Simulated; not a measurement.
## Pressure against volume in Ti2SeS

The cell was found from a proposed guess, not taken from experiment.

These are results of an electronic-structure code, DFT PBE, scalar-relativistic, plane waves, PAW, not measurements. Plane waves to 420 eV, a 12×12×6 mesh through Γ for the 4-atom cell and 0.10 eV Gaussian smearing; no spin polarisation.

Space group P-6m2 (No. 187). a = 3.342 Å, b = 3.342 Å, c = 6.627 Å, α = 90.00°, β = 90.00°, γ = 120.00°
```
atom  site  symmetry       x       y       z
  Ti    2i       3m. 0.6667  0.3333  0.2380
  Se    1b      -6m2  0.0000  0.0000  0.5000
   S    1a      -6m2  0.0000  0.0000  0.0000
```

The cell was set to several volumes, with shape and atoms relaxed at each where symmetry leaves them free. Pressure is positive in compression, and energies count from the lowest row. No row has a gap on its mesh.

```
row  V (Å³/atom)  P (GPa)  ΔE (meV/atom)
  1       14.104    21.03          112.6
  2       14.584        ?              ?
  3       15.065     8.83           25.0
  4       15.546     4.05            5.9
  5       16.027    -0.01            0.0
  6       16.508    -3.47            5.4
  7       16.988    -6.41           20.4
  8       17.629    -9.65           52.9
```

Question: Find B = −V·ΔP/ΔV from rows 4 and 6 and from rows 1 and 3, and from the two its slope B′ and its value B0 at zero pressure.

Answer: Rows 4 and 6 give −(15.546 + 16.508)/2 × (-3.47 − (4.05))/(16.508 − 15.546) = 125.3 GPa at a mean pressure of 0.29 GPa. Rows 1 and 3 give −(14.104 + 15.065)/2 × (8.83 − (21.03))/(15.065 − 14.104) = 185.2 GPa at a mean pressure of 14.93 GPa. So B′ = (185.2 − 125.3)/(14.93 − (0.29)) = 4.09 and B0 = 125.3 − 4.09 × (0.29) = 124.1 GPa. A third-order Birch–Murnaghan fit to all the energies gives B0 = 124.9 GPa and B′ = 4.4.

Question: Estimate the pressure and energy of row 2.

Answer: From row 5, V0 = 16.027 × (1 + (-0.01)/124.1) = 16.026 Å³/atom. Murnaghan's form P = (B0/B′)·[(V0/V)^B′ − 1] gives (124.1/4.09) × [(16.026/14.584)^4.09 − 1] = 14.28 GPa; the computed pressure is 14.44 GPa, so the estimate is off by -0.16 GPa. The work of compression from row 3, with the mean of the two pressures, gives ΔE = 25.0 + (14.28 + 8.83)/2 × (15.065 − 14.584)/160.2 × 1000 = 59.7 meV/atom (1 eV/Å³ = 160.2 GPa); the computed value is 59.6 meV/atom.

The zero gap may come from the functional, which often closes small gaps, or the cell may be a true semimetal. All volumes keep the k mesh of the relaxed cell. A later test with randomly moved atoms came back to the same energy, though modes that don't fit the test's cell weren't probed.

Wall-clock times with 4 atoms in the input, where recorded: PBE cell relaxation (2 runs), 49 to 91 s each; PBE fixed-volume relaxation (7 runs), 65 to 97 s each. They ran on one thread of Intel Xeon at 2.5 GHz (Skylake/Cascade Lake). Launch command: `dft run input.yaml --threads 1 --pin off --max-ram 2560MiB --backend cpu --events-out ev --progress --plain --runs-dir out`. The times give a sense of scale, and aren't a controlled comparison. The hosts were shared with other jobs. The program was a development build.
